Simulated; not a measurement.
## GdMg₃ (BiF3-type structure, lowered slightly to R-3m when read at 0.01 Å)

Level of theory: DFT, PBE, scalar-relativistic, collinear spin; plane waves to 420 eV with PAW datasets, Γ-centred 8×8×4 mesh, 0.05 eV Gaussian smearing. The datasets are the program's generated set soft_2.

```
CELL_PARAMETERS angstrom
0.00000 3.68118 3.68118
3.68118 0.00000 3.68118
7.34858 7.34858 0.01378
ATOMIC_POSITIONS crystal
Gd 0.00000 0.00000 0.00000
Mg 0.50000 0.50000 0.25000
Mg 0.24986 0.24986 0.12521
Mg 0.75014 0.75014 0.37479
Gd 0.00000 0.00000 0.50000
Mg 0.50000 0.50000 0.75000
Mg 0.24986 0.24986 0.62521
Mg 0.75014 0.75014 0.87479
```

The compound is reported in the structure type of the start.

Magnetic state: antiferromagnetic, site spin moments Gd 7.13, -7.13 μB.

The cell has space group R-3m (read at 0.01 Å). In it the stress is 0.00, 0.00, 0.00, -0.03, -0.03, 0.03 GPa and the largest force component 0.004 eV/Å. Each change below starts from this cell, without further relaxation. Stress is in GPa, positive in compression, in the order xx, yy, zz, yz, xz, xy; energies are counted from the cell above and are free energies with the smearing's entropy, which match forces and stress in a metal.

Task: What happens when atom 7 (Mg) is moved by 0.08 Å along x?

Result: The energy changes by 11.2 meV per cell, and the force on it along the shift is -0.277 eV/Å (−F/u = 3.46 eV/Å²). Stress: 0.01, 0.02, 0.02, -0.18, -0.02, 0.02.
```tsv
atom	Fx (eV/Å)	Fy	Fz
Gd1	0.056	0.050	-0.050
Mg2	0.019	0.017	-0.017
Mg3	-0.003	-0.002	0.002
Mg4	-0.002	0.002	-0.002
Gd5	0.138	-0.048	0.048
Mg6	0.060	-0.017	0.017
Mg7	-0.277	-0.007	0.007
Mg8	0.010	0.006	-0.006
```
In a harmonic crystal the energy would rise by −½F·u = ½ × 3.46 × 0.08² eV = 11.1 meV, which matches.

Without a U the 4f levels of Gd lie too near the Fermi level, so their share of the states there, and what hangs on it, is overstated. Spin–orbit coupling, which matters for such heavy elements, is left out. The run wasn't fully tested for a lower electronic state. Site moments are of spin, integrated over atomic spheres.

The displaced Mg sits in a stable, nearly harmonic well for this shift, and its restoring force comes mainly from Gd. The x forces passed to Gd1 and Gd5 are 0.056 and 0.138 eV/Å, against 0.019 and 0.060 eV/Å for Mg2 and Mg6, although these Gd and Mg neighbours lie at almost the same distance. The larger Gd atom probably makes its contacts with Mg tighter, and mixing of Gd 5d with Mg s and p states may stiffen them further; the forces alone can't separate the two.

The force directions on these neighbours follow the lines to the moved atom, so the short-range response is largely central, with little resistance to bond bending. The unequal forces on the two Gd atoms mostly reflect how many contacts each makes, counting periodic images, and are no sign of a magnetic effect. The yz stress of -0.18 GPa arises because the nearly tetrahedral site lacks inversion symmetry, which lets a shift along x couple linearly to yz shear. One restoring displacement doesn't establish stability against collective phonon modes.

Time and hardware: of two timed runs behind this (inputs of 8 atoms), the shorter took 1.8 min of wall time and the longer 3.1 min, on 2 threads of Arm Neoverse V2. Of these: PBE single point, 1.8 min. Launch command: `dft run input.yaml --threads 2 --pin off --max-ram 2662MiB --backend cpu --events-out ev --progress --plain --runs-dir out`. The hosts were shared, and the program was a development build.
